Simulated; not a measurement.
Y₃ScO₆ on the sites of A-La2O3 (relaxed group Amm2), relaxed with r2SCAN in a PAW code: space group Amm2 (No. 38), orthorhombic; a = 3.649 Å, b = 8.808 Å, c = 8.325 Å in the conventional setting, 13.38 Å³ an atom. Around Y lie 7 O at 2.27–2.50 Å; around Sc lie 4 O at 1.97–1.99 Å; around O lie 2 Sc at 1.99 Å and 2 Y at 2.38 Å; around O lie 1 Sc at 1.97 Å and 3 Y at 2.27–2.35 Å; around O lie 4 Y at 2.27–2.34 Å; around Y lie 7 O at 2.31–2.35 Å; around O lie 5 Y at 2.31–2.50 Å. The primitive cell holds 10 atoms in 133.79 Å³. No spin polarisation. The prototype was imposed, so other structures may be more stable.

Computed values: HSE06 (4×4×4) gives a least gap of 5.50 eV and a least direct gap of 5.71 eV. r2SCAN's ε∞ is 4.08.

**Question.** What is the density?

**Answer.** The cell holds 3 Y, 1 Sc, 6 O: M = 3×88.906 + 1×44.956 + 6×15.999 = 407.67 u in V = 133.79 Å³. ρ = 1.66054 × M/V = 1.66054 × 407.67/133.79 = 5.060 g/cm³, for the static r2SCAN lattice.

**Question.** At what wavelength does absorption set in by HSE06, excitons left aside?

**Answer.** λ = 1239.84 eV nm/E: 225 nm for the least gap, where it needs phonons and is weak, and 217 nm for direct transitions. That lies in the ultraviolet, so by this gap the crystal is transparent to visible light.

**Question.** What refractive index and reflectivity at normal incidence follow, below the gap and above the phonons?

**Answer.** n = √4.08 = 2.020; R = ((n − 1)/(n + 1))² = (1.020/3.020)² = 11.4 % a face.

The meshes of the hybrids are coarse, so their gaps aren't converged to the digits shown.

Cost: 5 timed runs behind this (inputs of 10 atoms) needed 20 s to 5 min of wall time each (median 2.9 min), on 4 threads of Arm Neoverse V1. Of these: r2SCAN relaxation, 2.2 min; HSE06 single point, 5 min. Launch command: `dft run input.yaml --threads 4 --pin off --max-ram 6451MiB --backend cpu --events-out ev --progress --plain --runs-dir out`. This isn't a like-for-like benchmark. The hosts were shared, so the times are rough. The program was a development build.
